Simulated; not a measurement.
**What a trial cell of LiGe5Pb relaxes into**

Theory: DFT PBE, scalar-relativistic, plane waves, PAW. Cutoff 420 eV, Γ-centred k mesh, Gaussian smearing, no spin polarisation in the final step.

LiGe5Pb was placed on the sites of a reported YbGa5Co cell (P4/mmm, No. 123), with Pb in place of Yb, Li in place of Co, Ge in place of Ga, at a guessed volume.

```xyz
7
Lattice="4.3188 0.0000 0.0000 0.0000 4.3188 0.0000 0.0000 0.0000 6.9337" Properties=species:S:1:pos:R:3 pbc="T T T"
Li    0.0000    0.0000    3.4669
Ge    2.1594    2.1594    0.0000
Ge    2.1594    0.0000    2.1311
Ge    0.0000    2.1594    2.1311
Ge    2.1594    0.0000    4.8026
Ge    0.0000    2.1594    4.8026
Pb    0.0000    0.0000    0.0000
```

Cell and atoms relax at zero pressure; the relaxation can't lower the symmetry of the start. After a coarse first stage the cell is made exact in the group found at 0.06 Å.

Energies over the elements count from the elements' standard structures at the same level, with no empirical corrections.

(1) Describe the relaxed structure.

(2) What are its volume, energy, density and gap?

Answers

(1) It keeps P4/mmm (No. 123). Conventional cell: a = 4.431 Å, c = 7.474 Å. Around Li lie 8 Ge at 2.63 Å; around Ge on Wyckoff site c (1 atom of the primitive cell) lie 4 Pb at 3.13 Å and 8 Ge at 3.20 Å; Ge on Wyckoff site i (4 atoms of the primitive cell) is coordinated by 2 Li at 2.63 Å, 1 Ge at 2.85 Å, 6 Ge at 3.13–3.20 Å and 2 Pb at 3.20 Å; around Pb lie 12 Ge at 3.13–3.20 Å and 2 Li at 3.74 Å (next Pb at 4.43 Å).

```
Li Ge Pb
1.0
     4.43131    0.00000    0.00000
     0.00000    4.43131    0.00000
     0.00000    0.00000    7.47371
Li Ge Pb
1 5 1
Cartesian
  0.0000 0.0000 3.7369
  2.2157 2.2157 0.0000
  2.2157 0.0000 2.3143
  0.0000 2.2157 2.3143
  2.2157 0.0000 5.1594
  0.0000 2.2157 5.1594
  0.0000 0.0000 0.0000
```

(2) The volume per atom is 20.97 Å³ and the density is 6.53 g/cm³. The energy over the elements is 0.24 eV/atom. The gap on the 10×10×6 mesh is 0 eV (a metal).

The final run used a 10×10×6 mesh on its 7-atom cell and 0.10 eV smearing. For metals, differences of a few meV/atom aren't resolved. Spin–orbit coupling is left out. Symmetry constrained the relaxation, so the result can be a saddle point.

Cost: 3 runs of about 6.8 core-minutes in all, on Arm Neoverse V2 (shared hosts).